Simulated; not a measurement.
**CuScO2: the cell at several levels of theory**

An exercise on one series of results from a longer session: the logs are not shown, and one member is left open.

The runs shown are made with an electronic-structure code. PAW datasets, plane waves, zero pressure. All values are calculated for a non-magnetic cell, which may be hypothetical.

## The cell

This is the cell as the run starts from it, not yet at rest; its lengths are not the crystal's.

Space group R-3m (No. 166), trigonal; a = 3.418 Å, c = 17.370 Å in the conventional setting, 14.64 Å³ an atom. Around Cu lie 2 O at 1.73 Å; around Sc lie 6 O at 2.29 Å; around O lie 1 Cu at 1.73 Å and 3 Sc at 2.29 Å.

Structure file:

```xyz
4
Lattice="1.7088 0.9866 5.7900 -1.7088 0.9866 5.7900 0.0000 -1.9732 5.7900" Properties=species:S:1:pos:R:3 pbc="T T T"
Cu    0.0000    0.0000    0.0000
Sc    0.0000    0.0000    8.6851
O     0.0000    0.0000    1.7326
O     0.0000    0.0000   15.6376
```

The first run:

Contents of input.yaml:

```yaml
crystal:
  lattice:
    - [1.70879856, 0.9865753086, 5.79004252]
    - [-1.70879856, 0.9865753086, 5.79004252]
    - [0.0, -1.9731506172, 5.79004252]
  atoms:
    - { symbol: Cu, position: [0.0, 0.0, 0.0] }
    - { symbol: Sc, position: [0.5, 0.5, 0.5] }
    - { symbol: O, position: [0.0997444178, 0.0997444178, 0.0997444178] }
    - { symbol: O, position: [0.9002555822, 0.9002555822, 0.9002555822] }
kpoints:
  mp_grid: { grid: [8, 8, 8] }
hamiltonian:
  xc: pbe
scf:
  occupations: { method: fermi_dirac, width: 0.02 }
relax:
  f_tol: 0.005
  cell: {}
output:
  write_density: true
  write_potential: true
  elf: true
  volumetric_format: npy
```

Run with:

```console
$ dft run input.yaml --threads 2 --pin off --max-ram 2211MiB --backend cpu --events-out ev --progress --plain --runs-dir out
```

Steps of the session up to this table: Relaxing with PBE; r2SCAN: cell and atoms; Relaxing with PBEsol; Relaxation with LDA; HSE06: cell and atoms.

One of the session's tables, all rows but one given; the rest of the session is left out.

```
 level  a (Å)   c (Å)  volume (Å³/atom)
   PBE  3.244  17.146            13.019
r2SCAN      ?       ?                 ?
PBEsol  3.202  16.932            12.531
   LDA  3.167  16.756            12.132
 HSE06  3.222  17.055            12.781
```

**Question.** Estimate the row for r2SCAN.

The run gave: a (Å): 3.216; c (Å): 17.031; volume (Å³/atom): 12.711. In the column «a (Å)» it lies between PBEsol (3.202) and HSE06 (3.222).

The first relaxation changed the volume by -11.1 % from the start. LDA gives the smallest cell and PBE the largest; they differ by 7.3 % in volume, a mean of 2.4 % in length. The meshes differ: PBE 8×8×8, r2SCAN 8×8×8, PBEsol 8×8×8, LDA 8×8×8, HSE06 6×6×6.

Wall time of the runs with 4 atoms in the input: PBEsol relaxation, 17 s; LDA relaxation, 18 s; PBE relaxation, 25 s; r2SCAN relaxation, 36 s; HSE06 relaxation, 5.2 min. They ran on 2 threads of Arm Neoverse V1. This isn't a like-for-like benchmark. The hosts were shared, and the program was a development build.
